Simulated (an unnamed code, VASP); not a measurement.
# Cross-check of AlGaP2 (generalised stacking fault on (111) (glide set) of a GaP-AlP solid solution) between VASP and the unnamed code, part 2 of 3

Aim: how closely do two programs agree when they are given the same cell, functional and k mesh? The cell is taken from a series of runs on this material, whose earlier steps may have relaxed, scaled, displaced or heated it; both programs get it as it stands.

VASP 6.6.1 and the unnamed code.

So far. Step 2 (VASP: single point, LDA, pair 1): The run ends at a pressure of -2.67 GPa, with forces up to 1.4 eV/Å.

## Step 3: unnamed code: single point, LDA, pair 1

Level of this step: the unnamed code beside VASP: Kohn-Sham DFT, plane waves, LDA (unnamed code).

The unnamed code runs on its default PAW (the set named soft_2) files.

The same cell, functional (in two slightly different forms), mesh and smearing now go to the unnamed code, which takes its cutoff from its data sets.

Input file input.yaml:

```yaml
crystal:
  lattice:
    - [6.68331, 0.0, 0.0]
    - [0.0, 11.57583, 0.0]
    - [2.22775, 0.0, 19.10326]
  atoms:
    - { symbol: Al, position: [0.49317, 0.16469, 0.0197] }
    - { symbol: P, position: [0.45532, 0.16679, 0.14378] }
    - { symbol: Ga, position: [0.77007, 0.16707, 0.18567] }
    - { symbol: P, position: [0.73287, 0.16841, 0.30947] }
    - { symbol: Ga, position: [0.99423, 0.00086, 0.0202] }
    - { symbol: P, position: [0.94768, 0.99994, 0.14529] }
    - { symbol: Al, position: [0.27244, 0.00026, 0.18533] }
    - { symbol: P, position: [0.22949, 0.99992, 0.30897] }
    - { symbol: Ga, position: [0.54811, 0.00057, 0.35109] }
    - { symbol: P, position: [0.50834, 0.99819, 0.47508] }
    - { symbol: Al, position: [0.49252, 0.50025, 0.01993] }
    - { symbol: P, position: [0.45179, 0.50019, 0.14412] }
    - { symbol: Ga, position: [0.76968, 0.49929, 0.18554] }
    - { symbol: P, position: [0.73057, 0.49907, 0.30821] }
    - { symbol: Al, position: [0.99428, 0.33292, 0.0212] }
    - { symbol: P, position: [0.95057, 0.3325, 0.14419] }
    - { symbol: Ga, position: [0.27123, 0.33346, 0.18511] }
    - { symbol: P, position: [0.23075, 0.33304, 0.30974] }
    - { symbol: Al, position: [0.54985, 0.33354, 0.34983] }
    - { symbol: P, position: [0.51169, 0.33383, 0.47335] }
    - { symbol: Ga, position: [0.05087, 0.16518, 0.34972] }
    - { symbol: P, position: [0.00898, 0.16589, 0.47316] }
    - { symbol: Ga, position: [0.32604, 0.16698, 0.51505] }
    - { symbol: P, position: [0.28601, 0.16713, 0.63881] }
    - { symbol: Al, position: [0.60833, 0.16577, 0.67972] }
    - { symbol: P, position: [0.56343, 0.16812, 0.80432] }
    - { symbol: Ga, position: [0.82819, 0.99898, 0.51551] }
    - { symbol: P, position: [0.7859, 0.00038, 0.63795] }
    - { symbol: Al, position: [0.1071, 0.99979, 0.68001] }
    - { symbol: P, position: [0.06554, 0.99964, 0.80309] }
    - { symbol: Ga, position: [0.38611, 0.00029, 0.84556] }
    - { symbol: P, position: [0.34412, 0.99913, 0.9693] }
    - { symbol: Ga, position: [0.4929, 0.83227, 0.02075] }
    - { symbol: P, position: [0.45171, 0.83227, 0.14452] }
    - { symbol: Al, position: [0.77272, 0.834, 0.18553] }
    - { symbol: P, position: [0.72936, 0.83366, 0.3098] }
    - { symbol: Ga, position: [0.99302, 0.66708, 0.0211] }
    - { symbol: P, position: [0.95231, 0.66769, 0.14438] }
    - { symbol: Al, position: [0.26913, 0.66656, 0.18487] }
    - { symbol: P, position: [0.23103, 0.66552, 0.30996] }
    - { symbol: Al, position: [0.55401, 0.66677, 0.35088] }
    - { symbol: P, position: [0.50892, 0.66695, 0.47434] }
    - { symbol: Ga, position: [0.05175, 0.4993, 0.34953] }
    - { symbol: P, position: [0.00871, 0.49988, 0.47545] }
    - { symbol: Al, position: [0.32687, 0.49997, 0.51595] }
    - { symbol: P, position: [0.28697, 0.50024, 0.63909] }
    - { symbol: Al, position: [0.60592, 0.49908, 0.68094] }
    - { symbol: P, position: [0.56451, 0.50033, 0.80384] }
    - { symbol: Al, position: [0.82826, 0.33394, 0.51502] }
    - { symbol: P, position: [0.78763, 0.3328, 0.63998] }
    - { symbol: Al, position: [0.10708, 0.33503, 0.67968] }
    - { symbol: P, position: [0.06645, 0.33295, 0.80581] }
    - { symbol: Ga, position: [0.3838, 0.3315, 0.84581] }
    - { symbol: P, position: [0.34671, 0.33201, 0.96894] }
    - { symbol: Al, position: [0.8834, 0.16751, 0.84539] }
    - { symbol: P, position: [0.84301, 0.16751, 0.96848] }
    - { symbol: Al, position: [0.0467, 0.83139, 0.35079] }
    - { symbol: P, position: [0.00847, 0.83433, 0.47359] }
    - { symbol: Al, position: [0.326, 0.83207, 0.51549] }
    - { symbol: P, position: [0.28532, 0.83381, 0.63928] }
    - { symbol: Ga, position: [0.60452, 0.83262, 0.68084] }
    - { symbol: P, position: [0.56341, 0.83534, 0.80375] }
    - { symbol: Ga, position: [0.8253, 0.66741, 0.51579] }
    - { symbol: P, position: [0.78775, 0.66631, 0.6391] }
    - { symbol: Ga, position: [0.10857, 0.66597, 0.67865] }
    - { symbol: P, position: [0.06341, 0.66618, 0.8038] }
    - { symbol: Ga, position: [0.38578, 0.66634, 0.84504] }
    - { symbol: P, position: [0.34476, 0.66693, 0.96825] }
    - { symbol: Ga, position: [0.88598, 0.50025, 0.84606] }
    - { symbol: P, position: [0.84223, 0.49922, 0.97104] }
    - { symbol: Al, position: [0.88812, 0.83486, 0.84413] }
    - { symbol: P, position: [0.84311, 0.83301, 0.96964] }
kpoints:
  mp_grid: { grid: [2, 1, 1] }
hamiltonian:
  xc: lda
scf:
  occupations: { method: fermi_dirac, width: 0.05 }
output:
  forces: true
  stress: true
  populations: intrinsic
  dos:
    method: { smearing: { sigma: 0.08 } }
    de: 0.1
    projected: { site_lists: { Al: [Al], Ga: [Ga], P: [P] } }
  eigenvalues: true
  write_density: true
  write_potential: true
  volumetric_format: npy
```

Run with:

```sh
$ dft run input.yaml --threads 8 --pin off --max-ram 15872MiB --backend cpu --events-out ev --progress --plain --runs-dir out
```

Numbers of over 12 decimals in the logs are rounded to 6 here.

Output:

```text
Engine: dft, aarch64-unknown-linux-gnu
Pseudopotentials: kind: paw
Pseudopotential: Al, paw, valence charge 3, recommended cutoff 420 eV (normal), Al.paw
Pseudopotential: P, paw, valence charge 5, recommended cutoff 420 eV (normal), P.paw
Pseudopotential: Ga, paw, valence charge 13, recommended cutoff 420 eV (normal), Ga.paw
Functional definition: SPW92
  exchange = slater_x
  correlation = pw_c
Crystal: 72 atoms, lattice volume = 1477.921 Å³
Basis set: ecut = 420 eV, 28905 PW (Γ)
Bands: 306, of which v1, the nominal top of the filled ones, is band 234 counted from 1 (233 counted from 0)
Symmetry: 1 space group operations
Space group: P1 (ITA 1), of the structure as read, at distance tolerance 1.1e-4 Å
k-points: 2
Non-local potential: Al, projectors of the file, l = 0: 2, l = 1: 2, l = 2: 1
Non-local potential: P, projectors of the file, l = 0: 2, l = 1: 2, l = 2: 2
Non-local potential: Ga, projectors of the file, l = 0: 2, l = 1: 2, l = 2: 3, l = 3: 1
PAW form: soft (Blöchl's): semilocal exchange-correlation on the pseudo side does not see the compensation charge
PAW frozen core: Al, regenerated for the run's functional, and the local potential with it (the file was generated under x = pbe(κ = 0.804, μ = 0.219515), c = pbe(β = 0.066725))
PAW frozen core: P, regenerated for the run's functional, and the local potential with it (the file was generated under x = pbe(κ = 0.804, μ = 0.219515), c = pbe(β = 0.066725))
PAW frozen core: Ga, regenerated for the run's functional, and the local potential with it (the file was generated under x = pbe(κ = 0.804, μ = 0.219515), c = pbe(β = 0.066725))
PAW one-centre angular grid: Al, 110 points (default); XC on 64 Gauss nodes
PAW one-centre angular grid: P, 110 points (default); XC on 64 Gauss nodes
PAW one-centre angular grid: Ga, 590 points (default); XC on 64 Gauss nodes
Initial density: superposition of atomic densities (neutral atoms: chi_scale 0, normalization atom), corrected by the library's trained network
Initial wavefunctions: pseudopotential atomic-orbital guess
Functional: x = slater, c = lda
SCF iter   1: F=—  HF=-102124.156367 eV  |F-HF|=—  |Δ(HF+E_count)|=         —  Δρ=5.13e-3  dr2=4.19e-1  ethr=1.77e-3  ⟨swp⟩=8.0  Hψ=2901  notcnv=0  defer=49
preconditioner: auto → Resta (q_TF=auto, 2.252 Å⁻¹)  ε∞=4.0  [insulator: Δε(μ)=1.302 eV  Ē_g=12.074 eV  σ=0.050 eV  W_gap=1.00  n_scr=292 (ndim 8)  ℏωp=20.9 eV  f_vac=0.001  D(μ)=0.00/eV (n_scr^D=0)  ε∞_Penn≈4.0]
SCF iter   2: F=—  HF=-102124.023665 eV  |F-HF|=—  |Δ(HF+E_count)|=   1.33e-1  Δρ=2.81e-3  dr2=8.81e-2  ethr=8.96e-5  ⟨swp⟩=2.0  Hψ=886  notcnv=0  defer=83
SCF iter   3: F=—  HF=-102124.003927 eV  |F-HF|=—  |Δ(HF+E_count)|=   1.97e-2  Δρ=6.88e-4  dr2=1.79e-2  ethr=1.88e-5  ⟨swp⟩=2.0  Hψ=980  notcnv=0  defer=83
SCF iter   4: F=—  HF=-102123.999653 eV  |F-HF|=—  |Δ(HF+E_count)|=   4.27e-3  Δρ=2.15e-4  dr2=8.55e-4  ethr=3.83e-6  ⟨swp⟩=2.0  Hψ=980  notcnv=0  defer=83
SCF iter   5: F=—  HF=-102123.999526 eV  |F-HF|=—  |Δ(HF+E_count)|=   1.28e-4  Δρ=8.18e-5  dr2=9.94e-5  ethr=1.83e-7  ⟨swp⟩=2.5  Hψ=981  notcnv=0  defer=83
SCF iter   6: F=—  HF=-102123.999643 eV  |F-HF|=—  |Δ(HF+E_count)|=   1.17e-4  Δρ=2.28e-5  dr2=1.18e-5  ethr=2.12e-8  ⟨swp⟩=2.0  Hψ=1080  notcnv=0  defer=100
SCF iter   7: F=—  HF=-102123.999641 eV  |F-HF|=—  |Δ(HF+E_count)|=   1.94e-6  Δρ=8.75e-6  dr2=1.86e-6  ethr=2.51e-9  ⟨swp⟩=2.0  Hψ=981  notcnv=0  defer=100
SCF iter   8: F=—  HF=-102123.999641 eV  |F-HF|=—  |Δ(HF+E_count)|=   1.90e-7  Δρ=2.83e-6  dr2=1.82e-7  ethr=3.97e-10  ⟨swp⟩=2.5  Hψ=979  notcnv=0  defer=100
SCF iter   9: F=-102123.999640 eV  HF=-102123.999640 eV  |F-HF|=1.74e-8  |Δ(HF+E_count)|=   4.59e-8  Δρ=7.20e-7  dr2=2.60e-8  ethr=2.14e-11  ⟨swp⟩=20.5  Hψ=5476  notcnv=0
SCF 1 converged in 9 iterations: F = -102123.999640 eV  dr2 = 2.60e-8
  greatest PAW one-centre occupation: 0.995 electrons in one spin orbital (limit 2), on the Ga atom at site 36 (counted from 0), in its partial waves of l = 2
SCF converged after 9 iterations
Free energy (F): -102123.999640 eV
Harris-Foulkes:  -102123.999640 eV  (|F-HF|=1.74e-8)
Internal energy: -102123.999634 eV  (E = F + TS)
E sigma→0 (E₀):  -102123.999637 eV
Entropy (-TS):   -0.000007 eV (-0.000 meV/atom)
Fermi energy:    6.695304 eV
--- Per-component energies (eV) ---
  E_band       = -1283.615828
  E_kinetic    = 5047.516013
  E_local      = -48380.638615  (includes V_loc(G=0)·N_el)
  E_nonlocal   = 9156.276658
  E_hartree    = 22252.087233
  E_xc         = -4148.208205
  E_vxc        = -3773.012507  (∫ρ·V_xc dr)
  E_paw        = -61863.533024  (= ΣΔE_a)
  E_vpaw       = -7837.928000  (= ΣTr[D̂ρ^β])
  E_aug_tail   = -0.002094  (compensation charges beyond the density's cutoff)
  E_ewald      = -24223.837789
  E_core_change = 36.340189  (= ΣΔE_core)
  E_smearing   = -0.000007  (= −TS)
[...]
atom  53  Ga     0.03405434     0.32703351     0.11625626
  atom  54  P     -0.11384278     0.05644025     1.21638486
  atom  55  Al     0.05731240    -0.16877329     0.05120179
  atom  56  P      0.07587558    -0.12137408     1.28609937
  atom  57  Al     0.19874462     0.15974664    -0.08414574
  atom  58  P     -0.07076029    -0.22641547     0.13126158
  atom  59  Al     0.05453293     0.05989001     0.06576937
  atom  60  P      0.14317273    -0.19180489    -0.09809160
  atom  61  Ga     0.06715203     0.07824298    -0.09773803
  atom  62  P      0.21366560    -0.21730143     0.02196355
  atom  63  Ga     0.17050532     0.00216103     0.02480674
  atom  64  P     -0.08948985     0.07334467     0.02174163
  atom  65  Ga    -0.13351705     0.11395871     0.37701812
  atom  66  P      0.20547897    -0.03155297    -0.17343012
  atom  67  Ga    -0.16890824     0.12826913    -0.01380441
  atom  68  P     -0.09078259    -0.01172473     1.29195127
  atom  69  Ga    -0.12924855    -0.02947747     0.19208739
  atom  70  P      0.11359064     0.14329628     0.86531676
  atom  71  Al    -0.24444449    -0.19457498     0.30181230
  atom  72  P      0.01561844     0.07218648     1.00329932
  max |Σ_I F_I| component: 9.91e-5 eV/Å
--- Stress (GPa, compression-positive) ---
       -3.208979      -0.040479       0.117110
       -0.040479      -1.149074       0.029954
        0.117110       0.029954      -3.710469
  P = ⅓ Tr σ = -2.6895 GPa (-26.895 kbar)
--- Band table (eV) ---
  k-point 0: bands = [... 230 lower, 5.5473, 5.6408, 6.0476, 6.0492, 7.3080, 7.5690, 7.6157, 7.6747, ... 68 higher]
  k-point 1: bands = [... 230 lower, 5.0060, 5.0628, 5.4231, 5.4602, 7.6575, 7.7295, 7.7764, 7.8020, ... 68 higher]
--- intrinsic populations: 72 sites ---
  site symbol       q [e]
     0     Al      2.6601
     1      P      5.1714
     2     Ga     13.0070
     3      P      5.0756
     4     Ga     13.0074
     5      P      5.1715
     6     Al      2.6406
     7      P      5.1651
     8     Ga     13.0110
     9      P      5.0752
    10     Al      2.6631
    11      P      5.1711
    12     Ga     13.0003
    13      P      5.1680
    14     Al      2.6622
    15      P      5.0805
    16     Ga     13.0025
    17      P      5.0767
    18     Al      2.6507
    19      P      5.2654
    20     Ga     13.0172
    21      P      5.0727
    22     Ga     13.0134
    23      P      5.2612
[...]
64     Ga     13.0155
    65      P      5.0779
    66     Ga     13.0048
    67      P      5.0937
    68     Ga     13.0032
    69      P      5.1780
    70     Al      2.6442
    71      P      5.1028
  spilling = -0.000000 (of n_electrons = 468.000000)
```

It took 28 s on 8 threads of Arm Neoverse V2, shared host.

In the SCF lines HF is the Harris–Foulkes energy and dr2 the Hartree energy of the density residual, in eV; the loop may stop once dr2 is under the threshold and the program's other checks hold. Hψ counts applications of the Hamiltonian.

## Step 4: Differences

Known differences besides the potentials themselves: the cutoff is 420 eV in the unnamed code and 500 eV in VASP (PREC = Accurate, projectors in real space); VASP's log shows a relativistic correction to its local exchange, the unnamed code's none. Total energies have different zeros and are not compared.

Compared:

```tsv
quantity	unnamed code	VASP	difference
pressure (GPa)	-2.69	-2.67	-0.02
gap on the k mesh (eV)	1.259	1.258	0.000
```

Forces on 10 of the 72 atoms, those with the largest forces and the largest differences (eV/Å; atoms numbered as in POSCAR):

```tsv
atom	unnamed code x, y, z	VASP x, y, z
Al3	0.013, -0.045, -1.129	0.009, -0.045, -1.129
Al4	0.025, -0.019, -1.379	0.028, -0.019, -1.380
P21	0.299, 0.246, -0.350	0.304, 0.244, -0.346
P38	0.057, 0.025, -0.192	0.059, 0.034, -0.191
P44	-0.109, 0.165, -0.416	-0.112, 0.164, -0.423
P45	-0.114, 0.056, 1.216	-0.115, 0.055, 1.222
P46	0.076, -0.121, 1.286	0.078, -0.120, 1.287
P52	-0.091, -0.012, 1.292	-0.089, -0.012, 1.296
Ga64	0.064, 0.023, -1.144	0.062, 0.023, -1.145
Ga65	0.038, -0.033, -1.225	0.036, -0.033, -1.227
```

The forces differ by 2.1 meV/Å r.m.s., which is 0.7 % of the r.m.s. force of 0.308 eV/Å (both taken over all components). A gap on the mesh is an upper bound, since the band edges may lie between its points.

## Step 5: unnamed code: single point, LDA, pair 2

With cell and atoms fixed, the geometry can't cause a difference; cores, projectors, grids and the points listed under the comparison can.

The cell is taken from a series of runs on this material, whose earlier steps may have relaxed, scaled, displaced or heated it; both programs get it as it stands.

Input file input.yaml:

```yaml
crystal:
  lattice:
    - [6.68331, 0.0, 0.0]
    - [0.0, 11.57583, 0.0]
    - [2.78473, 0.0, 19.10326]
  atoms:
    - { symbol: Al, position: [0.49153, 0.16469, 0.0197] }
    - { symbol: P, position: [0.44334, 0.16679, 0.14378] }
    - { symbol: Ga, position: [0.7546, 0.16707, 0.18567] }
    - { symbol: P, position: [0.70708, 0.16841, 0.30947] }
    - { symbol: Ga, position: [0.99255, 0.00086, 0.0202] }
    - { symbol: P, position: [0.93557, 0.99994, 0.14529] }
    - { symbol: Al, position: [0.25699, 0.00026, 0.18533] }
    - { symbol: P, position: [0.20374, 0.99992, 0.30897] }
    - { symbol: Ga, position: [0.51885, 0.00057, 0.35109] }
    - { symbol: P, position: [0.46875, 0.99819, 0.47508] }
    - { symbol: Al, position: [0.49086, 0.50025, 0.01993] }
    - { symbol: P, position: [0.43977, 0.50019, 0.14412] }
    - { symbol: Ga, position: [0.75422, 0.49929, 0.18554] }
    - { symbol: P, position: [0.70489, 0.49907, 0.30821] }
    - { symbol: Al, position: [0.99252, 0.33292, 0.0212] }
    - { symbol: P, position: [0.93855, 0.3325, 0.14419] }
    - { symbol: Ga, position: [0.25581, 0.33346, 0.18511] }
    - { symbol: P, position: [0.20494, 0.33304, 0.30974] }
    - { symbol: Al, position: [0.5207, 0.33354, 0.34983] }
    - { symbol: P, position: [0.47225, 0.33383, 0.47335] }
    - { symbol: Ga, position: [0.02172, 0.16518, 0.34972] }
    - { symbol: P, position: [0.96954, 0.16589, 0.47316] }
    - { symbol: Ga, position: [0.28312, 0.16698, 0.51505] }
    - { symbol: P, position: [0.23278, 0.16713, 0.63881] }
    - { symbol: Al, position: [0.55168, 0.16577, 0.67972] }
    - { symbol: P, position: [0.49639, 0.16812, 0.80432] }
    - { symbol: Ga, position: [0.78523, 0.99898, 0.51551] }
    - { symbol: P, position: [0.73274, 0.00038, 0.63795] }
    - { symbol: Al, position: [0.05043, 0.99979, 0.68001] }
    - { symbol: P, position: [0.99861, 0.99964, 0.80309] }
    - { symbol: Ga, position: [0.31564, 0.00029, 0.84556] }
    - { symbol: P, position: [0.26333, 0.99913, 0.9693] }
    - { symbol: Ga, position: [0.49117, 0.83227, 0.02075] }
    - { symbol: P, position: [0.43967, 0.83227, 0.14452] }
    - { symbol: Al, position: [0.75725, 0.834, 0.18553] }
    - { symbol: P, position: [0.70354, 0.83366, 0.3098] }
    - { symbol: Ga, position: [0.99126, 0.66708, 0.0211] }
    - { symbol: P, position: [0.94028, 0.66769, 0.14438] }
    - { symbol: Al, position: [0.25372, 0.66656, 0.18487] }
    - { symbol: P, position: [0.20519, 0.66552, 0.30996] }
    - { symbol: Al, position: [0.52477, 0.66677, 0.35088] }
    - { symbol: P, position: [0.46939, 0.66695, 0.47434] }
    - { symbol: Ga, position: [0.02262, 0.4993, 0.34953] }
    - { symbol: P, position: [0.96909, 0.49988, 0.47545] }
    - { symbol: Al, position: [0.28387, 0.49997, 0.51595] }
    - { symbol: P, position: [0.23371, 0.50024, 0.63909] }
    - { symbol: Al, position: [0.54917, 0.49908, 0.68094] }
    - { symbol: P, position: [0.49751, 0.50033, 0.80384] }
    - { symbol: Al, position: [0.78534, 0.33394, 0.51502] }
    - { symbol: P, position: [0.7343, 0.3328, 0.63998] }
    - { symbol: Al, position: [0.05043, 0.33503, 0.67968] }
    - { symbol: P, position: [0.99929, 0.33295, 0.80581] }
    - { symbol: Ga, position: [0.31331, 0.3315, 0.84581] }
    - { symbol: P, position: [0.26596, 0.33201, 0.96894] }
    - { symbol: Al, position: [0.81295, 0.16751, 0.84539] }
    - { symbol: P, position: [0.7623, 0.16751, 0.96848] }
    - { symbol: Al, position: [0.01746, 0.83139, 0.35079] }
    - { symbol: P, position: [0.969, 0.83433, 0.47359] }
    - { symbol: Al, position: [0.28304, 0.83207, 0.51549] }
    - { symbol: P, position: [0.23204, 0.83381, 0.63928] }
    - { symbol: Ga, position: [0.54778, 0.83262, 0.68084] }
    - { symbol: P, position: [0.49643, 0.83534, 0.80375] }
    - { symbol: Ga, position: [0.78231, 0.66741, 0.51579] }
    - { symbol: P, position: [0.73448, 0.66631, 0.6391] }
    - { symbol: Ga, position: [0.05201, 0.66597, 0.67865] }
    - { symbol: P, position: [0.99642, 0.66618, 0.8038] }
    - { symbol: Ga, position: [0.31536, 0.66634, 0.84504] }
    - { symbol: P, position: [0.26407, 0.66693, 0.96825] }
    - { symbol: Ga, position: [0.81547, 0.50025, 0.84606] }
    - { symbol: P, position: [0.7613, 0.49922, 0.97104] }
    - { symbol: Al, position: [0.81777, 0.83486, 0.84413] }
    - { symbol: P, position: [0.7623, 0.83301, 0.96964] }
kpoints:
  mp_grid: { grid: [2, 1, 1] }
hamiltonian:
  xc: lda
scf:
  occupations: { method: fermi_dirac, width: 0.05 }
output:
  forces: true
  stress: true
  populations: intrinsic
  dos:
    method: { smearing: { sigma: 0.08 } }
    de: 0.1
    projected: { site_lists: { Al: [Al], Ga: [Ga], P: [P] } }
  eigenvalues: true
  write_density: true
  write_potential: true
  volumetric_format: npy
```

Output:

```text
[...]
Crystal: 72 atoms, lattice volume = 1477.921 Å³
Basis set: ecut = 420 eV, 28913 PW (Γ)
Bands: 306, of which v1, the nominal top of the filled ones, is band 234 counted from 1 (233 counted from 0)
Symmetry: 1 space group operations
[...]
k-points: 2
[...]
--- intrinsic populations: 72 sites ---
  site symbol       q [e]
     0     Al      2.5910
     1      P      5.1720
     2     Ga     13.0053
     3      P      5.0758
     4     Ga     12.9742
     5      P      5.1715
     6     Al      2.6399
     7      P      5.1653
[...]
68     Ga     12.9917
    69      P      5.3022
    70     Al      2.6378
    71      P      5.1406
  spilling = 0.000000 (of n_electrons = 468.000000)
[key lines of the parts left out:]
SCF converged after 9 iterations
Free energy (F): -102114.707362 eV
Fermi energy:    6.982893 eV
P = ⅓ Tr σ = -0.2177 GPa (-2.177 kbar)
```

Elapsed: 31 s, on 8 threads of Arm Neoverse V2, shared host.

For the gap on the k-mesh, step 4 gave 1.26; this run, with another cell, gives 0.635.

(Part 2 of 3 ends here.)

[Lines on the potential files, build, host, timing and source positions are cut from VASP's logs without a mark.]

[Logs are printed without paths, hosts, clocks, repeated set-up lines and the standing remarks that a program may print on its own settings, such as how far it seeks lower states.]

[Hosts, paths, dates, database ids (printed as entryN), source tags and the programs' standing remarks are cut or masked in the printed files.]

[VASP runs that did not converge can be left out without a line of their own.]
